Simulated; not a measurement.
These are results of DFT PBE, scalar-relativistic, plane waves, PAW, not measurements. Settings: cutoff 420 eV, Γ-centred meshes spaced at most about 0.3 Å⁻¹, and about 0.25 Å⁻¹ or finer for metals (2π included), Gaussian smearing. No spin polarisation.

These are static total energies at zero pressure.

Compare these two cells of Te2I3, each relaxed at this level.

A.

```cif
data_structure
_symmetry_space_group_name_H-M 'P6/mmm'
_symmetry_Int_Tables_number 191
_cell_length_a 8.3857
_cell_length_b 8.3857
_cell_length_c 4.3148
_cell_angle_alpha 90.000
_cell_angle_beta 90.000
_cell_angle_gamma 120.000
_cell_volume 262.76
loop_
_atom_site_label
_atom_site_type_symbol
_atom_site_symmetry_multiplicity
_atom_site_Wyckoff_symbol
_atom_site_fract_x
_atom_site_fract_y
_atom_site_fract_z
_atom_site_occupancy
Te1 Te 2 d 0.33333 0.66667 0.50000 1
I1 I 3 f 0.50000 0.00000 0.00000 1
```

B.

```cif
data_structure
_symmetry_space_group_name_H-M 'R32:H'
_symmetry_Int_Tables_number 155
_cell_length_a 8.0809
_cell_length_b 8.0809
_cell_length_c 14.5413
_cell_angle_alpha 90.000
_cell_angle_beta 90.000
_cell_angle_gamma 120.000
_cell_volume 822.35
loop_
_atom_site_label
_atom_site_type_symbol
_atom_site_symmetry_multiplicity
_atom_site_Wyckoff_symbol
_atom_site_fract_x
_atom_site_fract_y
_atom_site_fract_z
_atom_site_occupancy
Te1 Te 6 c 0.33333 0.66667 0.99788 1
I1 I 9 d 0.92901 0.33333 0.33333 1
```

Question: Which would you expect to be lower, and how large is the difference?

Answer: A is lower, by 168 meV/atom. A has space group P6/mmm (No. 191), 52.6 Å³/atom and no gap on its mesh; B has space group R32 (No. 155), 54.8 Å³/atom and no gap. Counting I atoms around Te (those within 1.25 times the shortest such distance or 1.15 times the sum of covalent radii), A has Te 6 and B has Te 3. Even the lower one lies +0.14 eV/atom against the reference forms of the elements (uncorrected), so neither is stable at this level. In A, Te is surrounded by 6 I at 3.24 Å; I is surrounded by 4 Te at 3.24 Å. In B, Te has 3 I at 3.02 Å; I has 2 Te at 3.02 Å and 2 I at 3.67 Å. Both come from invented guesses. The lowest form computed isn't among them: it has space group R-3m (No. 166), 43.4 Å³/atom and lies 86 meV/atom below the best shown.

Weakly bound directions are ill-defined at this level, which has no dispersion term (R32), and this can change margins and order among such cells. Spin–orbit coupling, which can matter for I and Te, is left out. In P6/mmm, R32 an odd number of electrons in the primitive cell allows no gap without spin; a larger cell or a magnetic state could open one. Cells relaxed within their symmetry can be saddle points. Some candidate types were left out of the draw beforehand, so a known form may be missing.
